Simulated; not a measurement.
Method: DFT PBE, scalar-relativistic, plane waves, PAW. All cells share a 420 eV cutoff and Γ-centred k meshes spaced about 0.3 Å⁻¹ or finer (0.25 for metals, 2π included). No spin polarisation.

Relaxed structures of MgGa2O2, with energies over the first row. Coordination counts O atoms around Ga and Mg (those within 1.25 times the shortest such distance or 1.15 times the sum of covalent radii).

```
#  form               sites  V (Å³/atom)  coordination  ΔE (meV/atom)
1  Pbam  Mg 2a; Ga 4g; O 4h         16.4    Mg 4, Ga 2              0
2  Immm  Mg 2a; Ga 4i; O 4j         20.8    Mg 4, Ga 2            102
```

A further structure, relaxed alike:

```
Mg Ga O
1.0
     3.33118    0.00000    0.00000
    -1.66559    2.88488    0.00000
     0.00000    0.00000    7.29554
Mg Ga O
1 2 2
Cartesian
  0.0000 0.0000 0.0000
  0.0000 1.9233 4.4553
  1.6656 0.9616 2.8402
  0.0000 1.9233 6.2606
  1.6656 0.9616 1.0350
```

Q: Where does it fall in the ranking, and at what energy?

A: It is the lowest, 150 meV/atom below row 1, with space group P-3m1 (No. 164) and 14.0 Å³/atom. Counting O atoms around Ga and Mg, this cell has Mg 6, Ga 1 and row 1 has Mg 4, Ga 2. Mg has 6 O at 2.18 Å; around Ga lies 1 O at 1.81 Å; around O lie 1 Ga at 1.81 Å and 3 Mg at 2.18 Å.

Weakly bound directions are ill-defined at this level, which has no dispersion term (Immm), and this can change margins and order among such cells. Trial moments fell under 0.15 μB along the way in P-3m1; another start might hold them. The further cell has imaginary phonons (to 86i cm⁻¹), so it is a saddle point at this level. A kick in its own cell came back all the same. Other cells relaxed within their symmetry can be saddle points. Some structure types and database cells were kept out of the candidates from the start, so a known form may be missing.

Wall-clock times, where recorded: PBE single point (2 runs, 5 atoms), 18 s each on one thread; PBE cell relaxation (3 runs, 5 to 10 atoms), 66 s to 7.4 min each on one thread; PBE phonon run, 19 min on 3 threads. They ran on Arm Neoverse V2. Launch command of the longest: `dft run input.yaml --threads 3 --pin off --max-ram 7680MiB --backend cpu --events-out ev --progress --plain --runs-dir out`. Each time covers all that its run computed. The hosts were shared, and the program was a development build.
